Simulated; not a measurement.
## 6 guesses for SiAs5 and where they end

The calculation used DFT PBE, scalar-relativistic, plane waves, PAW. All cells share a 420 eV cutoff and Γ-centred k meshes spaced at most about 0.3 Å⁻¹ (about 0.25 or finer for metals, 2π included). No spin polarisation in the final relaxations.

Each guess was relaxed in cell and atoms at zero pressure, within the symmetry of its start. These are static total energies at zero pressure. Coordination counts As atoms around Si (those within 1.25 times the shortest such distance or 1.15 times the sum of covalent radii; a plus sign parts nearer from farther groups; the shortest distance is added where it is long for a bond).

```csv
guess,made from,start group,V start (Å³/atom),end group,V end (Å³/atom),coordination at the end,gap on mesh (eV),E over the lowest end (meV/atom)
1,random cell,F-43m,24.5,?,?,?,?,?
2,random cell,P-6m2,25.2,P-6m2,20.6,Si 12 from 3.0 Å,0,141
3,YFe5 type,P6/mmm,23.3,P6/mmm,21.0,Si 6+12 from 3.1 Å,0,193
4,random cell,P-43m,26.5,P-43m,28.3,Si 4,0,447
5,Hf5Sc type,P-62m,25.9,P-62m,19.4,Si 12 from 3.0 Å,0,0
6,Mg5Ga type,P-6m2,28.6,P-6m2,19.0,Si 6,0,14
```

Guess 1 as it starts:

```
Si As
1.0
     0.00000    4.18671    4.18671
     4.18671    0.00000    4.18671
     4.18671    4.18671    0.00000
Si As
1 5
Direct
  0.75000 0.75000 0.75000
  0.11334 0.11334 0.11334
  0.11334 0.11334 0.65997
  0.11334 0.65997 0.11334
  0.65997 0.11334 0.11334
  0.50000 0.50000 0.50000
```

Question: Fill in the missing row: what does this guess relax into, and where does it rank?

Answer: It ends in space group F-43m (No. 216), with a = 7.824 Å, 20.0 Å³/atom and no gap. It lies 211 meV/atom over the lowest end, above guess 3 and below guess 4. Counting As atoms around Si, this end has Si 16 from 3.2 Å and the lowest (guess 5) has Si 12 from 3.0 Å. The lowest (guess 5) holds As–As units of three or more atoms (shortest 2.57 Å); in this end the shortest As–As distance is 2.75 Å, near bonding range too.

```yaml
crystal:
  lattice:
    - [0.00000, 3.91213, 3.91213]
    - [3.91213, 0.00000, 3.91213]
    - [3.91213, 3.91213, 0.00000]
  atoms:
    - { symbol: Si, position: [0.75000, 0.75000, 0.75000] }
    - { symbol: As, position: [0.62324, 0.12559, 0.12559] }
    - { symbol: As, position: [0.12559, 0.62324, 0.12559] }
    - { symbol: As, position: [0.12559, 0.12559, 0.62324] }
    - { symbol: As, position: [0.12559, 0.12559, 0.12559] }
    - { symbol: As, position: [0.50000, 0.50000, 0.50000] }
```

Formation energies are uncorrected and refer to the elements' standard structures at the same level.

Question: Is the lowest end bound against the elements?

Answer: No: its formation energy is +0.50 eV/atom. It can't be a ground state, since the elements alone are lower.

For metals, differences of a few meV/atom aren't resolved. Weakly bound directions are ill-defined at this level, which has no dispersion term (P-6m2 at 19.0 Å³/atom), and this can change margins and order among such cells. In P-62m, P-6m2 at 19.0 Å³/atom, P-6m2 at 20.6 Å³/atom, P6/mmm, F-43m and others an odd number of electrons in the primitive cell allows no gap without spin; a larger cell or a magnetic state could open one. A magnetic state wasn't ruled out in cells without spin, among them P-62m, P-6m2 at 19.0 Å³/atom, P-6m2 at 20.6 Å³/atom, P6/mmm, F-43m and others. The reference form of As is held partly by dispersion forces, which this level lacks. Cells relaxed within their symmetry can be saddle points. A lower structure may well exist outside this small set. Some structure types and database cells were kept out of the candidates from the start, so a known form may be missing.

Timing: 6 of the runs behind this (PBE cell relaxation; inputs of 6 atoms) took 70 s to 5.3 min of wall time each (median 2.8 min), on one thread of Arm Neoverse V2. Launch command: `dft run input.yaml --threads 1 --pin off --max-ram 2560MiB --backend cpu --events-out ev --progress --plain --runs-dir out`. The hosts were shared with other jobs. The program was a development build.
